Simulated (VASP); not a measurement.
Wanted: the native input for a VASP 6.6.1 run.

```
Task                   : single point
Functional             : PBE
Dispersion             : D3(BJ)
Potentials or basis    : VASP PAW PBE potentials, release 64 (Al, N)
Cutoff                 : 520 eV
k mesh                 : 9 × 9 × 1
Occupations            : gaussian, width 0.05 eV
Spin                   : no spin polarisation
Dipole correction      : yes
Further INCAR settings : ALGO = Normal; EDIFF = 1e-06; NBANDS = 11
```

The structure of AlN lies in POSCAR:

```
AlN
1.0
    3.1214342214      0.0000000000      0.0000000000
   -1.5607171107      2.7032413320      0.0000000000
    0.0000000000      0.0000000000     17.5000000000
Al N
1 1
Direct
    0.3333333333      0.6666666667      0.2571428571
    0.6666666667      0.3333333333      0.2571428571
```

The cell was built by a generator and needn't be a form met in nature.

The cell isn't the ideal one: the lower layer alone in the bilayer's cell.

One way to write it, as run:

INCAR

```
SYSTEM = AlN
ALGO = Normal ; DIPOL = 0.5 0.5 0.257
EDIFF = 1E-6 ; ENCUT = 520
GGA = PE ; IDIPOL = 3
ISIF = 2 ; ISMEAR = 0
IVDW = 12 ; LASPH = .TRUE.
LCHARG = .TRUE. ; LDIPOL = .TRUE.
LELF = .TRUE. ; LREAL = .FALSE.
LVACPOTAV = .TRUE. ; LVHAR = .TRUE.
LWAVE = .FALSE. ; NBANDS = 11
NELM = 100 ; PREC = Accurate
SIGMA = 0.05
```

KPOINTS

```
k-points
0
G
  9 9 1
  0 0 0
```

Potentials or basis: VASP PAW PBE potentials, release 64 (Al, N).

Launch:

```sh
$ cat potpaw_PBE.64/Al/POTCAR potpaw_PBE.64/N/POTCAR > POTCAR
$ mpirun -np 1 vasp_std > vasp.out
```

It gave:

* Band gap on the k mesh: 2.92 eV, indirect (least direct gap 3.63 eV)
* Dispersion energy per atom: -0.093 eV
* Ionisation potential of the upper face: 5.32 eV

It took 35 s on 1 thread of Intel(R) Xeon(R) 6975P-C (Granite Rapids), on a shared host, peak memory 0.26 GiB.
